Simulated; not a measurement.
Computed with DFT PBE, scalar-relativistic, plane waves, PAW. Cutoff 420 eV, Γ-centred meshes of about 0.25 Å⁻¹ or finer for metals and 0.3 Å⁻¹ for insulators (2π included), Gaussian smearing. No spin polarisation.

Structures of SnBi4Te, relaxed with PBE:

A.

```cif
data_structure
_symmetry_space_group_name_H-M 'P4/nmm:1'
_symmetry_Int_Tables_number 129
_cell_length_a 4.5785
_cell_length_b 4.5785
_cell_length_c 19.9400
_cell_angle_alpha 90.000
_cell_angle_beta 90.000
_cell_angle_gamma 90.000
_cell_volume 418.00
loop_
_atom_site_label
_atom_site_type_symbol
_atom_site_symmetry_multiplicity
_atom_site_Wyckoff_symbol
_atom_site_fract_x
_atom_site_fract_y
_atom_site_fract_z
_atom_site_occupancy
Sn1 Sn 2 c 0.00000 0.50000 0.92846 1
Bi1 Bi 2 c 0.00000 0.50000 0.60322 1
Bi2 Bi 2 c 0.00000 0.50000 0.42542 1
Bi3 Bi 2 c 0.00000 0.50000 0.26854 1
Bi4 Bi 2 c 0.00000 0.50000 0.75906 1
Te1 Te 2 c 0.00000 0.50000 0.07976 1
```

B.

```cif
data_structure
_symmetry_space_group_name_H-M 'P3m1'
_symmetry_Int_Tables_number 156
_cell_length_a 4.5390
_cell_length_b 4.5390
_cell_length_c 12.1118
_cell_angle_alpha 90.000
_cell_angle_beta 90.000
_cell_angle_gamma 120.000
_cell_volume 216.10
loop_
_atom_site_label
_atom_site_type_symbol
_atom_site_symmetry_multiplicity
_atom_site_Wyckoff_symbol
_atom_site_fract_x
_atom_site_fract_y
_atom_site_fract_z
_atom_site_occupancy
Sn1 Sn 1 b 0.33333 0.66667 0.43020 1
Bi1 Bi 1 a 0.00000 0.00000 0.76516 1
Bi2 Bi 1 b 0.33333 0.66667 0.90101 1
Bi3 Bi 1 c 0.66667 0.33333 0.10553 1
Bi4 Bi 1 a 0.00000 0.00000 0.24135 1
Te1 Te 1 c 0.66667 0.33333 0.55674 1
```

C.

```cif
data_structure
_symmetry_space_group_name_H-M 'P4/mmm'
_symmetry_Int_Tables_number 123
_cell_length_a 4.6099
_cell_length_b 4.6099
_cell_length_c 9.6778
_cell_angle_alpha 90.000
_cell_angle_beta 90.000
_cell_angle_gamma 90.000
_cell_volume 205.66
loop_
_atom_site_label
_atom_site_type_symbol
_atom_site_symmetry_multiplicity
_atom_site_Wyckoff_symbol
_atom_site_fract_x
_atom_site_fract_y
_atom_site_fract_z
_atom_site_occupancy
Sn1 Sn 1 a 0.00000 0.00000 0.00000 1
Bi1 Bi 2 h 0.50000 0.50000 0.66933 1
Bi2 Bi 2 g 0.00000 0.00000 0.67318 1
Te1 Te 1 c 0.50000 0.50000 0.00000 1
```

With PBE the energies per atom relative to A are: B −31 meV, C +13 meV.

Task: What do the differences become with r2SCAN (500 eV) at these PBE geometries?

Result: The order stays B < A < C.

| cell | group | coarse PBE screen (meV/atom, to 10) | PBE, fine mesh (meV/atom) | r2SCAN at the PBE cell (meV/atom) | r2SCAN pressure (GPa) | gap PBE (eV) | gap r2SCAN (eV) |
| --- | --- | --- | --- | --- | --- | --- | --- |
| A | P4/nmm | 0 | 0 | 0 | -0.9 | 0.00 | 0.00 |
| B | P3m1 | -20 | -31 | -53 | -0.8 | 0.00 | 0.03 |
| C | P4/mmm | 40 | 13 | 12 | -1.0 | 0.00 | 0.00 |

Energies count from A, gaps are read on the mesh, and pressure is positive in compression.

For metals, differences of a few meV/atom aren't resolved. Spin–orbit coupling, which can matter for Bi and Te, is left out. The zero gap of P4/nmm, P3m1 may come from the functional, which often closes small gaps, or the cell may be a true semimetal. Cells relaxed within their symmetry can be saddle points.

Wall time of the runs with 6 to 12 atoms in the input, where recorded: r2SCAN single point (3 runs), 60 s to 3.4 min each on one thread; PBE cell relaxation (3 runs), 3.7 to 9.7 min each on 1 to 4 threads. They ran on Intel Xeon Platinum 8259CL (Skylake/Cascade Lake). Launch command of the longest: `dft run input.yaml --threads 1 --pin off --max-ram 2560MiB --backend cpu --events-out ev --progress --plain --runs-dir out`. The times give a sense of scale, and aren't a controlled comparison. The hosts were shared, and the program was a development build.
